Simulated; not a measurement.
A generator proposed this cell of HoTe3.

```cif
data_structure
_symmetry_space_group_name_H-M 'P6_3/mmc'
_symmetry_Int_Tables_number 194
_cell_length_a 7.8550
_cell_length_b 7.8550
_cell_length_c 6.0754
_cell_angle_alpha 90.000
_cell_angle_beta 90.000
_cell_angle_gamma 120.000
_cell_volume 324.64
loop_
_atom_site_label
_atom_site_type_symbol
_atom_site_symmetry_multiplicity
_atom_site_Wyckoff_symbol
_atom_site_fract_x
_atom_site_fract_y
_atom_site_fract_z
_atom_site_occupancy
Ho1 Ho 2 d 0.33333 0.66667 0.75000 1
Te1 Te 6 h 0.16822 0.33643 0.25000 1
```

All numbers below come from DFT PBE, scalar-relativistic, plane waves, PAW, and for the lanthanide a 4f-in-core norm-conserving potential. Plane waves to 690 eV, a k mesh through Γ of 3×3×4 on the computed 8-atom cell and Gaussian smearing (0.10 eV); no spin polarisation.

Energies over the elements count from the elements' standard structures at the same level, with no fitted energy shifts.

Question: What does a single point on this coarse mesh give?

Answer: The pressure is -9.1 GPa (the mean over three directions, positive in compression), the largest force is 0.77 eV/Å, and the energy is +0.05 eV/atom against the elements. The shortest distance is 3.78 Å.

Question: How much does it gain on relaxing, and where does it end?

Answer: Relaxing gains about 0.54 eV/atom (the start's value is from the coarse mesh, so the gain is rough) in 17 ionic steps and ends at −0.48 eV/atom on the finer mesh. The symmetry stays P6_3/mmc (No. 194). The end has the Ni3Sn (D0_19) type. The volume per atom shrinks by 29.7 %, from 40.6 to 28.5 Å³. The shortest distance goes from 3.78 Å (Ho–Te) to 3.18 Å (Te–Te). The ratio c/a of the conventional cell changes by a factor of 1.16. Conventional cell: a = 6.645 Å, c = 5.969 Å. Ho has 12 Te at 3.32–3.50 Å; Te has 2 Te at 3.18 Å, 4 Ho at 3.32–3.50 Å and 6 Te at 3.47–3.59 Å.

The last run used a 6×6×8 mesh (in the run's order of axes) for its 8-atom cell and Gaussian smearing of 0.10 eV. These runs have no spin–orbit coupling, which can matter for Te. The reference form of Te is held partly by dispersion forces, which this level lacks. The relaxation can't lower the symmetry of the start. A structure relaxed within its symmetry needn't be a true minimum. Another cell of HoTe3 relaxed alike, in Im-3m, lies 51 meV/atom lower, so this cell isn't the stable form at this level.

The lanthanide is trivalent by construction, without f bands, f moments or other valences. The reference runs of the other elements, and any phases without the lanthanide, used 420 eV, which shifts energies against them by under 10 meV/atom. The lanthanide's reference is the lowest of its hcp, dhcp and fcc cells.

Wall times, where recorded: PBE single point (8 atoms), 56 s; PBE cell relaxation (3 runs, 4 to 8 atoms), 3.6 to 20 min each. They ran on one thread of Intel Xeon at 2.5 GHz (Skylake/Cascade Lake). Launch command: `dft run input.yaml --threads 1 --pin off --max-ram 2560MiB --backend cpu --events-out ev --progress --plain --runs-dir out`. This isn't a like-for-like benchmark. The hosts were shared, and the program was a development build.
